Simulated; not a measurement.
**Nb3C2: competing structures**

The calculation used DFT PBE, scalar-relativistic, plane waves, PAW. All cells share a 420 eV cutoff and Γ-centred k meshes spaced at most about 0.3 Å⁻¹ (about 0.25 or finer for metals, 2π included). No spin polarisation.

Energies over the elements count from the elements' standard structures at the same level, with no fitted energy shifts.

These are static total energies at zero pressure. Larger cells and other orderings weren't all tried, so the list isn't exhaustive. The reference form of C is held partly by dispersion forces, which this level lacks.

Invented guesses were relaxed alike, and ends that match in structure were merged. ΔE counts from the first row. Coordination counts C atoms around Nb (those within 1.25 times the shortest such distance or 1.15 times the sum of covalent radii, 1.27 where that leaves under three; a plus sign parts nearer from farther groups; the shortest distance is added where it exceeds 1.18 times the sum of covalent radii; a slash parts the counts of unlike sites). The ends were matched against large subsets of the Crystallography Open Database and the Materials Project, so a missing match doesn't prove that a structure is unreported.

| # | reached from | type and space group | atoms | Å³/atom | coordination | ΔE (meV/atom) | gap on mesh (eV) | in databases |
| --- | --- | --- | --- | --- | --- | --- | --- | --- |
| 1 | A-type sesquioxide type (P-3m1) | P-3m1 (No. 164) | 5 | 13.1 | Nb 3/6 | 0 | 0.00 | no match |
| 2 | a relaxed cell, shaken at random and relaxed again | Cmmm (No. 65) | 10 | 13.1 | Nb 3/4/6 | 83 | 0.00 | no match |
| 3 | Be3N2 type (P6_3/mmc) | P6_3/mmc (No. 194) | 10 | 14.0 | Nb 3/4 | 327 | 0.00 | no match |
| 4 | Mg3P2 type (Pn-3m) | Pn-3m (No. 224) | 10 | 14.8 | Nb 4 | 798 | 0.00 | no match |
| 5 | random cell | P-6m2 (No. 187) | 5 | 13.3 | Nb 1+3/26 from 5.0 Å | 1287 | 0.00 | no match |
| 6 | random cell | Pm-3m (No. 221) | 5 | 14.6 | Nb 2+4 | 1452 | 0.00 | no match |
| 7 | random cell | P6/mmm (No. 191) | 5 | 17.9 | Nb 4 | 2082 | 0.00 | no match |

The lowest: Space group P-3m1 (No. 164), trigonal, a = 3.166 Å, c = 7.557 Å. Nb on a site of symmetry -3m has 6 C at 2.26 Å; Nb on a site of symmetry 3m is surrounded by 3 C at 2.15 Å; around C lie 6 Nb at 2.15–2.26 Å. Its energy over the elements is −0.51 eV/atom. Whether it is stable depends on the other phases of the system, which aren't compared here. An observed structure of this formula, if there is one, may be missing.

```cif
data_structure
_symmetry_space_group_name_H-M 'P-3m1'
_symmetry_Int_Tables_number 164
_cell_length_a 3.1664
_cell_length_b 3.1664
_cell_length_c 7.5568
_cell_angle_alpha 90.000
_cell_angle_beta 90.000
_cell_angle_gamma 120.000
_cell_volume 65.62
loop_
_atom_site_label
_atom_site_type_symbol
_atom_site_symmetry_multiplicity
_atom_site_Wyckoff_symbol
_atom_site_fract_x
_atom_site_fract_y
_atom_site_fract_z
_atom_site_occupancy
Nb1 Nb 1 a 0.00000 0.00000 0.00000 1
Nb2 Nb 2 d 0.33333 0.66667 0.67244 1
C1 C 2 d 0.33333 0.66667 0.17659 1
```

The second: Space group Cmmm (No. 65), orthorhombic, a = 4.432 Å, b = 13.226 Å, c = 4.478 Å. Around Nb on a site of symmetry m2m lie 3 C at 2.15–2.24 Å; Nb on a site of symmetry mmm has 4 C at 2.22–2.24 Å; Nb on a second site of symmetry m2m is surrounded by 4 C at 2.17–2.23 Å; around C on a site of symmetry m2m lie 6 Nb at 2.17–2.24 Å; 3 more sites not described. Counting C atoms around Nb, the first has Nb 3/6 and the second has Nb 3/4/6. Shaken at random and relaxed again, row 6 falls into row 2, 1.37 eV/atom lower, so it is a saddle point or a shallow minimum. Cells without such a test can be saddle points. Some types were kept out of the candidates beforehand, so the set may lack a known form.
